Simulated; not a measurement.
Cu Kα1 powder pattern (kinematic, no thermal factors).
```
2θ (°)  relative intensity
 14.73                   4
 19.68                   2
 24.67                   1
 27.92                   2
 28.37                   4
 29.66                   2
 31.71                   3
 34.40                 100
 37.60                   2
 41.23                   2
 45.20                   1
 49.41                  33
 49.47                  33
 54.00                   1
 61.59                  16
 61.70                   5
 72.51                  10
 82.73                  14
 82.83                  13
```

The pattern is computed from a structure relaxed with DFT PBE, scalar-relativistic, plane waves, PAW. No spin polarisation. Its elements are Mg, S, Zn.

Problem. Give the structure.

Solution. Mg5ZnS6.
Space group P-3m1 (No. 164). a = 3.686 Å, b = 3.686 Å, c = 18.027 Å, α = 90.00°, β = 90.00°, γ = 120.00°
```
atom  site  symmetry       x       y       z
  Mg    2d       3m. 0.3333  0.6667  0.8323
  Mg    1a      -3m. 0.0000  0.0000  0.0000
  Mg    2d       3m. 0.3333  0.6667  0.3354
  Zn    1b      -3m. 0.0000  0.0000  0.5000
   S    2d       3m. 0.6667  0.3333  0.9161
   S    2c       3m. 0.0000  0.0000  0.2516
   S    2d       3m. 0.6667  0.3333  0.4200
```

A pattern alone doesn't exclude other cells with like lines; this is the one computed.

Another cell of Mg5ZnS6 relaxed alike, in P31m, lies 49 meV/atom lower, so this cell isn't the stable form at this level.

The structure comes from a generated guess; another structure or a mixture of phases may lie lower.

Wall time of the runs with 12 atoms in the input, where recorded: PBE cell relaxation (2 runs), 2.1 to 3.7 min each; PBE single point, 4.9 min. They ran on one thread of Arm Neoverse N1. Launch command: `dft run input.yaml --threads 1 --pin off --max-ram 2560MiB --backend cpu --events-out ev --progress --plain --runs-dir out`. This isn't a like-for-like benchmark. The hosts were shared, and the program was a development build.
